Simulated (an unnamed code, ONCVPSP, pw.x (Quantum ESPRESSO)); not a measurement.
## Si (Z = 14): does the ONCV potential hold in the solid?

* Element: silicon (Si)
* Generator: ONCVPSP 4.0.1.1 (patched build)
* Type: optimised norm-conserving Vanderbilt (ONCV)
* Functional: PBE
* Relativity: scalar-relativistic
* Frozen core: [Ne]
* Valence charge: 4
* Reference configuration: 3s2 3p2
* Partial waves: 3s: rc 1.95 bohr, ncon 4, nbas 8, qcut 4.3 1/bohr, 3 projectors, debl 0.6 Ha; 3p: rc 1.75 bohr, ncon 4, nbas 9, qcut 4.6 1/bohr, 2 projectors, debl 2.5 Ha; d scattering state at 0.02 Ha: rc 2.10 bohr, ncon 4, nbas 8, qcut 4.4 1/bohr, 2 projectors, debl 1.6 Ha
* Local potential: polynomial inside 1.40 bohr (lpopt 3, dvloc0 2 Ha)
* Core correction: Teter function, fcfact 3, rcfact 1.05

Atomic tests: cutoffs needed: 7.2 Ha and 9.7 Ha (the cutoffs (Ha) at which the residual kinetic energy of the hardest occupied pseudo-wave falls to 1 and 0.1 mHa per electron) The cutoffs count occupied waves only; projector 2 of the d channel, the hardest unoccupied one, needs 19 Ha at the loose tolerance.; ghost test: no bound ghost flagged; GHOST(+) flags only above 600 eV; largest excitation error: +63 meV (all-electron minus pseudo) for 3s1 3p0, out of 4 test configurations.

Crystal test: fcc Si in pw.x 7.5, no spin, 15³ k-points, Fermi–Dirac smearing 0.01 Ry, cutoffs 50/200 Ry. The reference is all-electron LAPW (unnamed code) with the same functional, mesh and smearing; V0 and B0 come from Birch–Murnaghan fits to the pressures at five volumes. Errors are pseudo minus all-electron; Δ is the rms difference of the E(V) curves that follow from these fits, minima aligned, over ±6 % about the mean V0. Mesh and smearing are coarse, so the numbers serve the comparison and aren't converged zero-temperature values; the lattice is a test structure that the element need not adopt.

All-electron: a0 = 3.869 Å (V0 = 14.48 Å³/atom), B0 = 82.7 GPa.

Question: How far does the potential miss the all-electron equation of state?

Answer: mean pressure error (GPa): +0.53; a0 (Å): 3.877; a0 error (%): +0.21; B0 error (%): -0.1; Δ (meV/atom): 1.6.

| V (Å³/atom) | P all-electron (GPa) | P pseudo (GPa) |
| --- | --- | --- |
| 13.704 | 5.12 | 5.76 |
| 14.064 | 2.56 | 3.15 |
| 14.425 | 0.32 | 0.85 |
| 14.786 | -1.65 | -1.17 |
| 15.146 | -3.38 | -2.95 |

Question: At the middle volume, how do free energy and pressure move when the wave cutoff is lowered (ecutrho kept at four times it)?

Answer:

```tsv
cutoff (Ry)	shift of F (meV/atom)	shift of P (GPa)
22	+4.7	+0.06
30	+2.1	-0.01
40	+0.7	+0.03
```

Input at the middle volume:

```
&control
  calculation='scf', prefix='x', pseudo_dir='./', outdir='./tmp', tstress=.true., disk_io='low'
/
&system
  ibrav=0, nat=1, ntyp=1, ecutwfc=50, ecutrho=200, nbnd=9,
  occupations='smearing', smearing='fd', degauss=0.01
/
&electrons
  conv_thr=1e-09, mixing_beta=0.4, electron_maxstep=70
/
ATOMIC_SPECIES
Si 1.0 Si.UPF
CELL_PARAMETERS angstrom
  0.00000000 1.93209559 1.93209559
  1.93209559 0.00000000 1.93209559
  1.93209559 1.93209559 0.00000000
ATOMIC_POSITIONS crystal
Si 0.0000 0.0000 0.0000
K_POINTS automatic
15 15 15 0 0 0
```

```bash
pw.x < Si.scf.in > Si.scf.out
```

Lines of the output:

```
Message from routine setup:
     using ibrav=0 with symmetry is DISCOURAGED, use correct ibrav instead
     lattice parameter (alat)  =       5.1635  a.u.
     unit-cell volume          =      97.3447 (a.u.)^3
     number of electrons       =         4.00
     number of Kohn-Sham states=            9
     kinetic-energy cutoff     =      50.0000  Ry
     charge density cutoff     =     200.0000  Ry
     scf convergence threshold =      1.0E-09
     Exchange-correlation= PBE
     number of k points=   120  Fermi-Dirac smearing, width (Ry)=  0.0100
     iteration #  1     ecut=    50.00 Ry     beta= 0.40
     total energy              =      -8.04615221 Ry
     estimated scf accuracy    <       0.00402347 Ry
     iteration #  2     ecut=    50.00 Ry     beta= 0.40
     total energy              =      -8.04572673 Ry
     estimated scf accuracy    <       0.00125320 Ry
     iteration #  3     ecut=    50.00 Ry     beta= 0.40
     total energy              =      -8.04577659 Ry
     estimated scf accuracy    <       0.00000318 Ry
     iteration #  4     ecut=    50.00 Ry     beta= 0.40
     total energy              =      -8.04577808 Ry
     estimated scf accuracy    <       0.00000001 Ry
     iteration #  5     ecut=    50.00 Ry     beta= 0.40
     total energy              =      -8.04577810 Ry
     estimated scf accuracy    <          2.4E-09 Ry
     iteration #  6     ecut=    50.00 Ry     beta= 0.40
     the Fermi energy is    10.7954 ev
!    total energy              =      -8.04577810 Ry
     estimated scf accuracy    <          2.4E-11 Ry
     smearing contrib. (-TS)   =      -0.00201407 Ry
     The total energy is F=E-TS. E is the sum of the following terms:
     one-electron contribution =       4.65522083 Ry
     hartree contribution      =       0.03062297 Ry
     xc contribution           =      -2.68370925 Ry
     ewald contribution        =     -10.04589857 Ry
     convergence has been achieved in   6 iterations
          total   stress  (Ry/bohr**3)                   (kbar)     P=        8.51
```

The run at the middle volume (120 k-points, 6 iterations) took about 12 s on one core of a shared host (Neoverse-N1, 64 threads, 124 GiB, load 54).
